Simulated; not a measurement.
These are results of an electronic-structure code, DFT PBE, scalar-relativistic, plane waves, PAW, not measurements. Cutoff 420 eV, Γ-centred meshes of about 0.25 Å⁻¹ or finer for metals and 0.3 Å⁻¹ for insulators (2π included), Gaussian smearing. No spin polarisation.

Temperature and zero-point effects are left out.

Two relaxed structures of HfSnGeAu3:

A. Space group R3m (No. 160), trigonal, a = 5.847 Å, c = 12.135 Å. Hf is surrounded by 3 Au at 3.03 Å, 1 Sn at 3.04 Å, 6 Au at 3.29 Å, 3 Ge at 3.42 Å and 3 Sn at 3.52 Å; Sn is surrounded by 1 Hf at 3.04 Å, 3 Au at 3.05 Å, 6 Au at 3.30 Å, 3 Ge at 3.41 Å and 3 Hf at 3.52 Å; Ge is surrounded by 6 Au at 2.63–2.64 Å, 3 Sn at 3.41 Å and 3 Hf at 3.42 Å; around Au lie 2 Ge at 2.63–2.64 Å, 4 Au at 2.87–2.97 Å, 1 Hf at 3.03 Å, 1 Sn at 3.05 Å, 2 Hf at 3.29 Å and 2 Sn at 3.30 Å.

B. Space group P-6m2 (No. 187), hexagonal, a = 5.518 Å, c = 4.947 Å. Hf is surrounded by 6 Au at 2.93 Å, 3 Ge at 3.19 Å and 3 Sn at 3.19 Å; around Sn lie 6 Au at 2.95 Å, 3 Ge at 3.19 Å and 3 Hf at 3.19 Å; Ge has 3 Hf at 3.19 Å and 3 Sn at 3.19 Å; Au is surrounded by 4 Au at 2.73–2.79 Å, 2 Hf at 2.93 Å and 2 Sn at 2.95 Å.

Problem. Which is lower in energy, and by how much?

Solution. A is lower, by 21 meV/atom. A has space group R3m (No. 160), 20.0 Å³/atom and no gap on its mesh; B has space group P-6m2 (No. 187), 21.7 Å³/atom and no gap. Counting Au, Hf or Sn atoms around Ge (for each partner element, those within 1.25 times its shortest distance or 1.15 times the sum of covalent radii, where it is the nearest in units of that sum or under 1.3; a plus sign parts groups by distance over the sum of covalent radii), A has Ge 9 and B has Ge 3+3. The denser one is the lower, and pressure would at first widen the difference. Both come from trial cells of a structure search, whose lowest cell (P3m1, 23.4 Å³/atom) lies 29 meV/atom below the lower of the two.

The k mesh leaves some 4 meV/atom of noise in the energy of each metallic cell. These runs have no spin–orbit coupling, which can matter for Au and Hf. Cells relaxed within their symmetry can be saddle points. Some types were kept out of the candidates beforehand, so the set may lack a known form.

Timing: 3 of the runs behind this (PBE cell relaxation; inputs of 6 atoms) took 2.6 to 4.2 min of wall time each, on one thread of Arm Neoverse V1. Launch command: `dft run input.yaml --threads 1 --pin off --max-ram 2560MiB --backend cpu --events-out ev --progress --plain --runs-dir out`. The hosts were shared, so the times are rough. The program was a development build.
